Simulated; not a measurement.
The calculation used an electronic-structure code, DFT PBE, scalar-relativistic, plane waves, PAW. All cells share a 420 eV cutoff and Γ-centred k meshes spaced at most about 0.3 Å⁻¹ (about 0.25 or finer for metals, 2π included). No spin polarisation.

All energies are static (0 K, no zero-point motion).

Two relaxed structures of GaMo:

A.

```xyz
2
Lattice="3.1206 0.0000 0.0000 0.0000 3.1206 0.0000 0.0000 0.0000 3.1206" Properties=species:S:1:pos:R:3 pbc="T T T"
Ga    0.0000    0.0000    0.0000
Mo    1.5603    1.5603    1.5603
```

B.

```xyz
4
Lattice="3.1464 -3.5109 0.0000 3.1464 3.5109 0.0000 0.0000 0.0000 2.7720" Properties=species:S:1:pos:R:3 pbc="T T T"
Ga    5.0213    0.0000    1.3860
Ga    1.2716    0.0000    1.3860
Mo    3.1464   -1.3878    0.0000
Mo    3.1464    1.3878    0.0000
```

Task: Which form is favoured at zero pressure, and by what margin per atom?

Result: B is lower, by 115 meV/atom. A has the caesium chloride type, space group Pm-3m (No. 221), 15.2 Å³/atom and no gap on its mesh; B has space group Cmmm (No. 65), 15.3 Å³/atom and no gap. Counting all near atoms (those within 1.25 times the shortest distance at each site; a plus sign parts nearer from farther groups), A has Ga 8+6, Mo 8+6 and B has Ga 11, Mo 11+2. Even the lower one lies +0.07 eV/atom against the reference forms of the elements (uncorrected), so neither is stable at this level. In A, Ga is surrounded by 8 Mo at 2.70 Å and 6 Ga at 3.12 Å; Mo has 8 Ga at 2.70 Å and 6 Mo at 3.12 Å. In B, around Ga lie 1 Ga at 2.54 Å, 8 Mo at 2.71–2.84 Å and 2 Ga at 2.77 Å; Mo has 8 Ga at 2.71–2.84 Å, 3 Mo at 2.77–2.78 Å and 2 Mo at 3.23 Å. Both come from invented guesses. The lowest form computed isn't among them: it has space group P4/nmm (No. 129), 15.6 Å³/atom and lies 138 meV/atom below the best shown.

Cells relaxed within their symmetry can be saddle points. Some types were kept out of the candidates beforehand, so the set may lack a known form.
